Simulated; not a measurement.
This is a band-structure calculation with the program on AlBP2 as one 8-atom ordering (I-42d) on the zincblende lattice; the level of theory is PBE. The cell was relaxed beforehand with r2SCAN.

Input (YAML):
```yaml
crystal:
  lattice:
    - [-2.5438907099, 2.5438907099, 4.8513566524]
    - [2.5438907099, -2.5438907099, 4.8513566524]
    - [2.5438907099, 2.5438907099, -4.8513566524]
  atoms:
    - { symbol: B, position: [0.0, 0.0, 0.0] }
    - { symbol: P, position: [0.375, 0.3180670455, 0.4430670455] }
    - { symbol: B, position: [0.75, 0.25, 0.5] }
    - { symbol: P, position: [0.0680670455, 0.625, -0.0569329545] }
    - { symbol: Al, position: [0.5, 0.5, 0.0] }
    - { symbol: P, position: [0.875, 0.9319329545, 0.5569329545] }
    - { symbol: Al, position: [0.25, 0.75, 0.5] }
    - { symbol: P, position: [0.6819329545, 0.125, 0.0569329545] }
kpoints:
  mp_grid: { grid: [8, 8, 8] }
  band_path:
    path:
      - [[0.0, 0.0, 0.0], [1.462001189502e-17, -1.462001189502e-17, 0.5], [0.25, 0.25, 0.25], [-9.681700682137e-19, 0.5, 9.681700682137e-19], [0.0, 0.0, 0.0], [0.5, 0.5, -0.5], [0.3187401539544, 0.6812598460456, -0.3187401539544]]
      - [[-0.3187401539544, 0.3187401539544, 0.3187401539544], [0.0, 0.0, 0.0]]
      - [[1.462001189502e-17, -1.462001189502e-17, 0.5], [-0.1374803079089, 0.1374803079089, 0.5]]
      - [[0.5, 0.5, -0.1374803079089], [0.5, 0.5, -0.5]]
    npoints: 10
hamiltonian:
  xc: pbe
scf:
  occupations: { method: fermi_dirac, width: 0.02 }
  n_extra_bands: 6
output:
  forces: true
  stress: true
  eigenvalues: true
```

Command: `dft run input.yaml --threads 4 --pin off --max-ram 6451MiB --backend cpu --events-out ev --progress --plain --runs-dir out`. It took 15 s on 4 threads of Intel(R) Xeon(R) Processor @ 2.50GHz (Skylake/Cascade Lake), with other jobs on the host, load about 0.9 per core; peak host memory 0.51 GiB.

Main lines of the log:
```
scf.n_extra_bands = 6 over 16 filled bands (N_el = 32.0): the run solves 22 bands
Functional definition: PBE
Crystal: 8 atoms, lattice volume = 125.580 Å³
Basis set: ecut = 420 eV, 2449 PW (Γ)
Symmetry: 8 space group operations
Space group: I-42d (ITA 122)
k-points: 59 of 512 (time reversal used)
preconditioner: auto → none  [insulator: Δε(μ)=0.878 eV  σ=0.020 eV  ℏωp=18.7 eV]
SCF 1 converged in 6 iterations: F = -4412.493016 eV  dr2 = 3.26e-8
SCF converged after 6 iterations
Free energy (F): -4412.493016 eV
Fermi energy:    7.471009 eV
--- Forces (eV/Å), atoms counted from 1 ---
  atom   1  B       0.00000      0.00000      0.00000
  atom   2  P     -0.14695      0.00000      0.00000
  atom   3  B       0.00000      0.00000      0.00000
  atom   4  P       0.00000    -0.14695      0.00000
  atom   5  Al      0.00000      0.00000      0.00000
  atom   6  P       0.14695      0.00000      0.00000
  atom   7  Al      0.00000      0.00000      0.00000
  atom   8  P       0.00000      0.14695      0.00000
--- Stress (GPa, compression-positive) ---
        1.217327       0.000000       0.000000
        0.000000       1.217327       0.000000
        0.000000       0.000000       0.883650
  P = ⅓ Tr σ = 1.1061 GPa (11.061 kbar)
```

Levels along the path, in eV from the valence top (v1 is the last filled band, c1 the first empty one):
```tsv
point	distance (1/Å)	v1	c1
Γ	0.00	0.00	0.88
·	0.44	-0.34	1.81
X	0.87	-0.90	2.51
·	1.04	-1.07	2.69
P	1.20	-1.20	2.97
·	1.51	-1.00	2.90
N	1.81	-1.06	3.25
·	2.16	-0.37	2.09
Γ	2.51	0.00	0.88
·	2.84	-0.83	1.39
M	3.16	-1.39	1.63
·	3.38	-1.09	1.39
S	3.61	-0.70	1.72
S₀	3.61	-0.70	1.72
·	3.92	-0.78	2.34
·	4.32	-0.04	0.97
Γ	4.39	0.00	0.88
X	4.39	-0.90	2.51
·	4.47	-0.91	2.54
·	4.59	-1.01	2.70
R	4.63	-1.07	2.77
G	4.63	-1.07	2.77
·	4.76	-1.25	2.70
·	5.08	-1.43	1.68
M	5.27	-1.39	1.63
```

PBE gives a direct gap of 0.88 eV at Γ. The gap is the least over the mesh and the extra points. The mean pressure at these positions is +1.11 GPa, compression counted positive. The largest force is 0.15 eV/Å.

Note: simulated data, non-magnetic, for a generated structure that need not be the stable one.
